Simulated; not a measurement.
Input and command of a calculation (plane waves; scalar-relativistic PAW potentials unless the input names others):

```yaml
crystal:
  lattice:
    - [3.0218487016, 0.0, 0.0]
    - [-1.5109243508, 2.616997742, 0.0]
    - [0.0, 0.0, 11.3052352373]
  atoms:
    - { symbol: Ta, position: [0.0, 0.0, 0.0029816852] }
    - { symbol: Ta, position: [0.0, 0.0, 0.5029816852] }
    - { symbol: "N", position: [0.3333333333, 0.6666666667, 0.5950989604] }
    - { symbol: "N", position: [0.6666666667, 0.3333333333, 0.0950989604] }
    - { symbol: O, position: [0.3333333333, 0.6666666667, 0.3890193543] }
    - { symbol: O, position: [0.6666666667, 0.3333333333, 0.8890193543] }
basis:
  ecutwfc: 420
kpoints:
  mp_grid: { grid: [4, 4, 1] }
hamiltonian:
  xc: pbe
scf:
  occupations: { method: gaussian, width: 0.15 }
  lower_state_search: standard
output:
  forces: true
  eigenvalues: true
  stress: true
```

```bash
dft run input.yaml --threads 1 --pin off --max-ram 2560MiB --backend cpu --events-out ev --progress --plain --runs-dir out
```

Abridged log:
```
Basis set: ecut = 420 eV, 1717 PW (Γ), exchange–correlation on 48×48×160 points (8 copies of the dense FFT grid, shifted against one another)
Bands: 30, of which v1, the nominal top of the filled ones, is band 24 counted from 1 (23 counted from 0)
Symmetry: 12 space group operations
k-points: 4 of 16
SCF iter   1: F=—  HF=-21769.504759 eV  |F-HF|=—  |Δ(HF+E_count)|=         —  Δρ=1.70e-2  dr2=2.05e-1  ethr=1.77e-3  ⟨swp⟩=6.2  Hψ=544  notcnv=0
SCF iter   2: F=—  HF=-21769.544483 eV  |F-HF|=—  |Δ(HF+E_count)|=   3.97e-2  Δρ=2.03e-2  dr2=4.87e-1  ethr=4.28e-4  ⟨swp⟩=2.0  Hψ=230  notcnv=0  defer=6  recentre
SCF iter   3: F=—  HF=-21769.471399 eV  |F-HF|=—  |Δ(HF+E_count)|=   7.31e-2  Δρ=8.53e-3  dr2=3.83e-2  ethr=4.28e-4  ⟨swp⟩=2.0  Hψ=194  notcnv=0  defer=6
SCF iter   4: F=—  HF=-21769.468664 eV  |F-HF|=—  |Δ(HF+E_count)|=   2.74e-3  Δρ=4.09e-3  dr2=1.93e-2  ethr=7.99e-5  ⟨swp⟩=3.0  Hψ=216  notcnv=0
SCF iter   5: F=—  HF=-21769.466097 eV  |F-HF|=—  |Δ(HF+E_count)|=   2.57e-3  Δρ=6.02e-4  dr2=2.29e-4  ethr=4.03e-5  ⟨swp⟩=2.2  Hψ=155  notcnv=0
SCF iter   6: F=—  HF=-21769.466181 eV  |F-HF|=—  |Δ(HF+E_count)|=   8.39e-5  Δρ=2.30e-4  dr2=2.29e-5  ethr=4.77e-7  ⟨swp⟩=2.2  Hψ=194  notcnv=0
SCF iter   7: F=—  HF=-21769.466143 eV  |F-HF|=—  |Δ(HF+E_count)|=   3.76e-5  Δρ=7.95e-5  dr2=2.05e-6  ethr=4.76e-8  ⟨swp⟩=2.0  Hψ=168  notcnv=0
SCF iter   8: F=-21769.466148 eV  HF=-21769.466148 eV  |F-HF|=6.40e-8  |Δ(HF+E_count)|=   4.50e-6  Δρ=1.35e-5  dr2=9.00e-8  ethr=2.08e-10  ⟨swp⟩=8.0  Hψ=690  notcnv=0
SCF 1 converged in 8 iterations: F = -21769.466148 eV  dr2 = 9.00e-8
SCF converged after 8 iterations
Free energy (F): -21769.466148 eV
Harris-Foulkes:  -21769.466148 eV  (|F-HF|=6.40e-8)
Internal energy: -21769.466025 eV  (E = F + TS)
E sigma→0 (E₀):  -21769.466086 eV
Entropy (-TS):   -0.000123 eV (-0.020 meV/atom)
Fermi energy:    7.739007 eV
--- Forces (eV/Å), atoms counted from 1 ---
  atom   1  Ta     0.00000000     0.00000000     0.11890922
  atom   2  Ta     0.00000000     0.00000000     0.11890922
  atom   3  N      0.00000000     0.00000000    -0.07100144
  atom   4  N      0.00000000     0.00000000    -0.07100144
  atom   5  O      0.00000000     0.00000000    -0.04771483
  atom   6  O      0.00000000     0.00000000    -0.04771483
--- Stress (GPa, compression-positive) ---
       -0.054560       0.000000       0.000000
        0.000000      -0.054560       0.000000
        0.000000       0.000000       0.044698
  P = ⅓ Tr σ = -0.0215 GPa (-0.215 kbar)
```

Apart from outputs, empty bands and the relaxation, which only the reference makes, the input differs from a reference run on usual settings in kpoints.mp_grid.grid: [12, 12, 4] → [4, 4, 1]; scf.occupations.width: 0.02 → 0.15; scf.lower_state_search: not typed → "standard". The reference, at the same geometry, ended its own course with pressure 0.02 GPa, largest force 0.001 eV/Å, gap on the mesh 0.74 eV. This run converged in 8 SCF iterations with an energy at zero smearing 6.94 meV/atom above the reference's, pressure -0.02 GPa, largest force 0.119 eV/Å, gap on the mesh 0.77 eV. Its k mesh is looser than usual, and the result moved.

The run took 1.9 s on 1 thread of Oxide Virtual Turin-like Processor (Zen 5), with other jobs on the host, peak memory 0.35 GiB.